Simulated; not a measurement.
**What a trial cell of Cd5O2 relaxes into**

The calculation used an electronic-structure code, DFT PBE, scalar-relativistic, plane waves, PAW. Cutoff 420 eV, Gaussian smearing, Γ-centred meshes. Cell and atoms relax first on a coarse mesh, the cell is then made exact in the group found at 0.06 to 0.08 Å, and last on a converged mesh; the steps can't lower the symmetry of their start. No spin polarisation.

This trial cell of Cd5O2 was written down by chemical analogy (I4/mmm, No. 139). Its size is a guess.

```
Cd O
1.0
    -1.66000    1.66000   11.95000
     1.66000   -1.66000   11.95000
     1.66000    1.66000  -11.95000
Cd O
5 2
Cartesian
  0.0000 0.0000 19.1200
  0.0000 0.0000 9.5600
  0.0000 0.0000 4.7800
  0.0000 0.0000 14.3400
  0.0000 0.0000 0.0000
  0.0000 0.0000 7.1700
  0.0000 0.0000 16.7300
```

Energies over the elements count from the elements' standard structures at the same level (O₂ as a molecule), with no fitted energy shifts.

Q: Describe the relaxed structure.

A: The symmetry stays I4/mmm (No. 139). The volume per atom shrinks by 3.6 %, from 18.8 to 18.1 Å³. The shortest distance stays 2.35 Å (Cd–O). Conventional cell: a = 3.326 Å, c = 22.950 Å. Cd on a site of symmetry 4mm is surrounded by 5 O at 2.35–2.43 Å and 12 Cd at 3.33–3.43 Å; Cd on a second site of symmetry 4mm has 1 O at 2.51 Å, 4 Cd at 3.10 Å and 8 Cd at 3.33–3.43 Å; around Cd on a site of symmetry 4/mmm lie 8 Cd at 3.10 Å and 4 Cd at 3.33 Å; O is surrounded by 6 Cd at 2.35–2.51 Å.

```xyz
7
Lattice="-1.6632 1.6632 11.4750 1.6632 -1.6632 11.4750 1.6632 1.6632 -11.4750" Properties=species:S:1:pos:R:3 pbc="T T T"
Cd    0.0000    0.0000   18.4336
Cd    0.0000    0.0000    9.4591
Cd    0.0000    0.0000    4.5165
Cd    0.0000    0.0000   13.4909
Cd    0.0000    0.0000    0.0000
O     0.0000    0.0000    6.9501
O     0.0000    0.0000   15.9999
```

Q: How does it come out in energy, and is it a metal?

A: The formation energy is −0.48 eV/atom. The gap on the 14×14×14 mesh of the 7-atom cell is 0 eV (a metal).

The last run used Gaussian smearing of 0.10 eV. A structure relaxed within its symmetry needn't be a true minimum. Another cell of the same search, in P-3m1, lies 40 meV/atom lower, so this cell isn't the stable form at this level.

Wall times with 7 atoms in the input, where recorded: PBE single point (2 runs), 42 to 43 s each; PBE cell relaxation (3 runs), 42 s to 7.5 min each. They ran on one thread of Intel Xeon 6975P-C (Granite Rapids). Launch command: `dft run input.yaml --threads 1 --pin off --max-ram 2560MiB --backend cpu --events-out ev --progress --plain --runs-dir out`. The times give a sense of scale, and aren't a controlled comparison. The hosts were shared, so the times are rough. The program was a development build.
